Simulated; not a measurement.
A 12-atom cell of HfTi3O8 built on the cubic fluorite structure (relaxed group Cmmm) was relaxed with 3 functionals, cell and atoms free, the symmetry of the start kept (meshes: PBE 4×4×6, r2SCAN 4×4×6, PBEsol 4×4×6). Values at 0 K without nuclear motion; spin polarisation is off, and the phase may be a hypothetical one.

The PBE result:
```cif
data_structure
_symmetry_space_group_name_H-M 'Cmmm'
_symmetry_Int_Tables_number 65
_cell_length_a 6.9017
_cell_length_b 9.8057
_cell_length_c 3.4820
_cell_angle_alpha 90.000
_cell_angle_beta 90.000
_cell_angle_gamma 90.000
_cell_volume 235.65
loop_
_atom_site_label
_atom_site_type_symbol
_atom_site_symmetry_multiplicity
_atom_site_Wyckoff_symbol
_atom_site_fract_x
_atom_site_fract_y
_atom_site_fract_z
_atom_site_occupancy
Hf1 Hf 2 a 0.00000 0.00000 0.00000 1
O1 O 4 j 0.50000 0.12252 0.50000 1
O2 O 4 j 0.50000 0.36903 0.50000 1
Ti1 Ti 4 f 0.25000 0.75000 0.50000 1
O3 O 8 p 0.74191 0.87254 0.00000 1
Ti2 Ti 2 b 0.50000 0.00000 0.00000 1
```

Space group Cmmm (No. 65), orthorhombic; conventional cell a = 6.902 Å, b = 9.806 Å, c = 3.482 Å, 9.82 Å³ an atom. Hf has 8 O at 2.16–2.18 Å; O has 4 Ti at 2.12–2.13 Å; O has 2 Ti at 2.08 Å and 2 Hf at 2.16 Å; Ti has 8 O at 2.08–2.13 Å; O has 3 Ti at 2.09–2.12 Å and 1 Hf at 2.18 Å; Ti has 8 O at 2.09–2.12 Å.

(1) Order the functionals by the relaxed volume, smallest first.
A. PBE
B. r2SCAN
C. PBEsol

(2) How does the cell change with r2SCAN?

(3) What lattice does PBEsol give?

(4) Held at the r2SCAN cell, what mean stress does PBE find, and does its sign point to its own minimum?

Results:

(1) C (9.50 Å³/atom), B (9.60 Å³/atom), A (9.82 Å³/atom).

(2) a = 6.851 Å, b = 9.731 Å, c = 3.454 Å; the volume differs by -2.3 % from PBE's. Around Hf lie 8 O at 2.15–2.16 Å; around O lie 4 Ti at 2.10–2.11 Å; around O lie 2 Ti at 2.07 Å and 2 Hf at 2.15 Å (further sites aren't listed).

(3) a = 6.826 Å, b = 9.700 Å, c = 3.444 Å; the volume differs by -3.2 % from PBE's. Hf is surrounded by 8 O at 2.14–2.15 Å; O is surrounded by 4 Ti at 2.09–2.11 Å; O is surrounded by 2 Ti at 2.06 Å and 2 Hf at 2.14 Å (further sites aren't listed).

(4) Yes. PBE +5.95 GPa, and its relaxed volume is +2.3 % from r2SCAN's. Compression counts positive, so a positive stress asks for a larger cell.

Wall time of the runs with 12 atoms in the input: PBE band structure, 31 s; r2SCAN relaxation, 31 s; PBEsol relaxation, 42 s; PBE relaxation, 58 s. They ran on one NVIDIA H100 GPU, with 2 threads of AMD EPYC 7R13 (Zen 3). This isn't a like-for-like benchmark. The hosts were shared with other jobs. The program was a development build.
